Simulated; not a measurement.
# RbCl: phonons across the zone

The calculation used DFT PBE, scalar-relativistic, plane waves, PAW. Cutoff 420 eV, 6×6×4 k-points (Γ-centred), fixed occupations. No spin polarisation. Phonons by linear response, acoustic sum rule imposed.

Relaxed structure:
```
CELL_PARAMETERS angstrom
4.61495 0.00000 0.00000
-2.30747 3.99666 0.00000
0.00000 0.00000 8.12877
ATOMIC_POSITIONS crystal
Rb 0.33333 0.66667 0.25000
Rb 0.66667 0.33333 0.75000
Cl 0.00000 0.00000 0.00000
Cl 0.00000 0.00000 0.50000
```

It was reached by relaxing an invented guess, and it needn't be the stable form of this composition. The q mesh is coarse, so values between its points are rough.

Force constants from linear response on a 2×2×1 q mesh.

(1) Is the structure dynamically stable on this mesh?

(2) Give the frequencies (cm⁻¹; i marks imaginary ones) at the irreducible q points, in fractions of the reciprocal vectors, the Γ row without the LO field.

Results:

(1) Yes, on this mesh: no mode is imaginary.

(2)
```json
{"q": "0.000 0.000 0.000", "star": "1", "frequencies": "0 0 0 57 57 80 80 97 101 101 104 150"}
{"q": "0.000 -0.500 0.000", "star": "3", "frequencies": "39 53 59 63 68 88 91 92 101 109 126 136"}
```

Timing: the PBE phonon run behind this took 2.9 min of wall time on one thread of Intel Xeon Platinum 8223CL (Skylake/Cascade Lake), with a peak memory of 0.88 GiB. Launch command: `dft run input.yaml --threads 1 --pin off --max-ram 2048MiB --backend cpu --events-out ev --progress --plain --runs-dir out`. The host was shared, and the program was a development build.
